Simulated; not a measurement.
The calculation used an electronic-structure code, DFT PBE, scalar-relativistic, plane waves, PAW. All cells share a 420 eV cutoff and Γ-centred k meshes spaced at most about 0.3 Å⁻¹ (2π included). No spin polarisation.

Temperature and zero-point effects are left out.

Two forms of La₃YO₆ were relaxed alike.

A.

```xyz
10
Lattice="3.0696 1.7722 5.2057 -3.0696 1.7722 5.2057 0.0000 -3.5444 5.2057" Properties=species:S:1:pos:R:3 pbc="T T T"
La    0.0000    0.0000    5.6522
La    0.0000    0.0000    2.1466
La    0.0000    0.0000    9.9122
Y     0.0000    0.0000   13.3566
O     1.2504    1.9011    9.1141
O     2.1743   -0.2989    6.5586
O    -0.8283    2.0325    6.5586
O     1.0212   -2.0335    9.1141
O    -2.2716    0.1324    9.1141
O    -1.3460   -1.7335    6.5586
```

B.

```xyz
10
Lattice="4.3627 0.0000 0.0000 0.1068 4.5196 0.0000 1.5569 1.1376 9.2675" Properties=species:S:1:pos:R:3 pbc="T T T"
La    2.0907    4.6546    5.6922
La    2.1552    3.2942    0.8015
La    4.1659    0.9046    2.8166
Y     4.1352    2.1848    7.3894
O     3.9394    4.4296    7.6679
O     2.0974    4.7010    3.3291
O     2.5350    1.0145    0.3411
O     4.1558    1.0574    5.1388
O     1.9374    2.3410    6.7179
O     4.3223    3.1354    1.8091
```

**Question.** Which would you expect to be lower, and how large is the difference?

**Answer.** A is lower, by 54 meV/atom. A has La and Y ordered on corundum sites, space group R3 (No. 146), 17.0 Å³/atom and a gap of 3.93 eV on its mesh; B has space group P1 (No. 1), 18.3 Å³/atom and a gap of 3.40 eV. Counting O atoms around La and Y (those within 1.25 times the shortest such distance or 1.15 times the sum of covalent radii, 1.27 where that leaves under three; a plus sign parts nearer from farther groups; a slash parts the counts of unlike sites), A has La 6, Y 6 and B has La 5+1/6, Y 6. The denser one is the lower, and pressure would at first widen the difference. In A, around La on its first site lie 3 O at 2.37 Å, 3 O at 2.52 Å, 4 La at 3.51–3.67 Å, 3 La at 3.93 Å, 6 O at 4.08–4.14 Å, 1 La at 4.26 Å and 6 Y at 4.34–4.46 Å; Y is surrounded by 6 O at 2.28–2.35 Å, 4 La at 3.44–3.63 Å, 3 La at 3.96 Å, 6 O at 4.21–4.26 Å and 7 La at 4.34–4.46 Å; around O on its first site lie 1 Y at 2.28 Å and 3 La at 2.41–2.54 Å; 3 more sites not described. In B, La on its first site is surrounded by 5 O at 2.36–2.54 Å, 1 O at 2.72 Å, 1 O at 3.21 Å, 4 Y at 3.42–3.79 Å and 2 La at 3.69 Å; around Y lie 5 O at 2.22–2.31 Å, 1 O at 2.52 Å and 6 La at 3.42–3.79 Å; O on its first site is surrounded by 2 Y at 2.27–2.31 Å, 1 La at 2.41 Å, 1 La at 2.72 Å and 1 O at 2.80 Å; 7 more sites not described. Both come from invented guesses. Shaken at random and relaxed again, A came back. Shaken at random and relaxed again, B came back. Checks on A: no imaginary mode at Γ (other wave vectors untested).

Kohn–Sham gaps at this level usually fall short of measured ones.
